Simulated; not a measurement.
Input

```yaml
crystal:
  lattice:
    - [2.5165361385, 0.0, 0.0]
    - [-1.2582680692, 2.1793842255, 0.0]
    - [0.0, 0.0, 4.0526037082]
  atoms:
    - { symbol: Mn, position: [0.3333333333, 0.6666666667, 0.25] }
    - { symbol: Mn, position: [0.6666666667, 0.3333333333, 0.75] }
hamiltonian:
  xc: blyp
  pseudopotentials:
    kind: paw
    paw:
      Mn: "pseudopotentials/Mn.paw"
basis:
  ecutwfc: 420
  fft_grid_basis: typed
kpoints:
  mp_grid: { grid: [23, 23, 13], shift: [0, 0, 0] }
magnetization:
  spin_polarized: false
scf:
  occupations: { method: fermi_dirac, width: 0.1 }
```

Output

```
Engine: dft, x86_64-unknown-linux-gnu
Pseudopotentials: kind: paw
Pseudopotential: Mn, paw, valence charge 15, recommended cutoff 420 eV (normal) 
Functional definition: BLYP
  parameter beta = 0.0042
  parameter a = 0.04918
  parameter b = 0.132
  parameter c = 0.2533
  parameter d = 0.349
  exchange = b88_x(beta = beta)
  correlation = lyp_c(a = a, b = b, c = c, d = d)
Crystal: 2 atoms, lattice volume = 22.227 Å³
Basis set: ecut = 420 eV, 415 PW (Γ), exchange–correlation on 36×36×60 points (8 copies of the dense FFT grid, shifted against one another)
Bands: 19, of which v1, the nominal top of the filled ones, is band 15 counted from 1 (14 counted from 0)
Symmetry: 24 space group operations
Space group: P63/mmc (ITA 194), of the structure as read, at distance tolerance 2.8e-5 Å
k-points: 392 of 6877
Non-local potential: Mn, projectors of the file, l = 0: 3, l = 1: 2, l = 2: 3, l = 3: 1
PAW form: soft (Blöchl's): semilocal exchange-correlation on the pseudo side does not see the compensation charge
PAW frozen core: Mn, regenerated for the run's functional, and the local potential with it (the file was generated under x = pbe(κ = 0.804, μ = 0.2195149727645171), c = pbe(β = 0.06672455060314922))
PAW one-centre angular grid: Mn, 590 points (default); XC on 64 Gauss nodes
Initial density: superposition of atomic densities (neutral atoms: chi_scale 0, normalization atom), corrected by the library's trained network
Initial wavefunctions: pseudopotential atomic-orbital guess
Functional: x = b88, c = lyp
SCF iter   1: F=—  HF=-7812.129856 eV  |F-HF|=—  |Δ(HF+E_count)|=         —  Δρ=3.58e-2  dr2=2.15e-1  ethr=1.77e-3  ⟨swp⟩=3.8  Hψ=26449  notcnv=0
SCF iter   2: F=—  HF=-7812.090465 eV  |F-HF|=—  |Δ(HF+E_count)|=   3.94e-2  Δρ=1.27e-2  dr2=3.14e-2  ethr=7.16e-4  ⟨swp⟩=2.1  Hψ=11961  notcnv=0
SCF iter   3: F=—  HF=-7812.084088 eV  |F-HF|=—  |Δ(HF+E_count)|=   6.38e-3  Δρ=2.18e-3  dr2=8.18e-4  ethr=1.05e-4  ⟨swp⟩=2.0  Hψ=10416  notcnv=0
SCF iter   4: F=—  HF=-7812.084185 eV  |F-HF|=—  |Δ(HF+E_count)|=   9.72e-5  Δρ=6.57e-4  dr2=5.15e-5  ethr=2.73e-6  ⟨swp⟩=2.0  Hψ=10771  notcnv=0
SCF iter   5: F=—  HF=-7812.084192 eV  |F-HF|=—  |Δ(HF+E_count)|=   6.68e-6  Δρ=5.13e-5  dr2=4.18e-7  ethr=1.72e-7  ⟨swp⟩=2.0  Hψ=10989  notcnv=0
SCF iter   6: F=-7812.084192 eV  HF=-7812.084192 eV  |F-HF|=1.43e-8  |Δ(HF+E_count)|=   2.50e-8  Δρ=1.30e-5  dr2=2.24e-8  ethr=3.33e-10  ⟨swp⟩=3.0  Hψ=17840  notcnv=0
SCF 1 converged in 6 iterations: F = -7812.084192 eV  dr2 = 2.24e-8
SCF converged after 6 iterations
Free energy (F): -7812.084192 eV
Harris-Foulkes:  -7812.084192 eV  (|F-HF|=1.43e-8)
Internal energy: -7811.983749 eV  (E = F + TS)
E sigma→0 (E₀):  -7812.033970 eV
Entropy (-TS):   -0.100443 eV (-50.222 meV/atom)
Fermi energy:    19.885189 eV
--- Per-component energies (eV) ---
  E_band       = -320.329199
  E_kinetic    = 616.922534
  E_local      = -3203.962164  (includes V_loc(G=0)·N_el)
  E_nonlocal   = 472.911801
  E_hartree    = 1335.292195
  E_xc         = -227.203340
  E_vxc        = -290.474514  (∫ρ·V_xc dr)
  E_paw        = -2612.933258  (= ΣΔE_a)
  E_vpaw       = -586.301685  (= ΣTr[D̂ρ^β])
  E_aug_tail   = -0.000018  (compensation charges beyond the density's cutoff)
  E_ewald      = -4193.036265
  E_core_change = 0.024765  (= ΣΔE_core)
  E_smearing   = -0.100443  (= −TS)
  E_closure    = 0.000000  (closes the sum)
  Σ components = -7812.084192   (vs F -7812.084192, Δ=0.00e0)
```

Command:

```sh
dft run input.yaml --threads 2 --pin off --max-ram 5120MiB --backend cpu --events-out ev --progress --plain --runs-dir out
```

On 2 threads of Intel(R) Xeon(R) Platinum 8488C (Sapphire Rapids) (shared host) this took about 4.3 s of wall time and 8 s of CPU time.
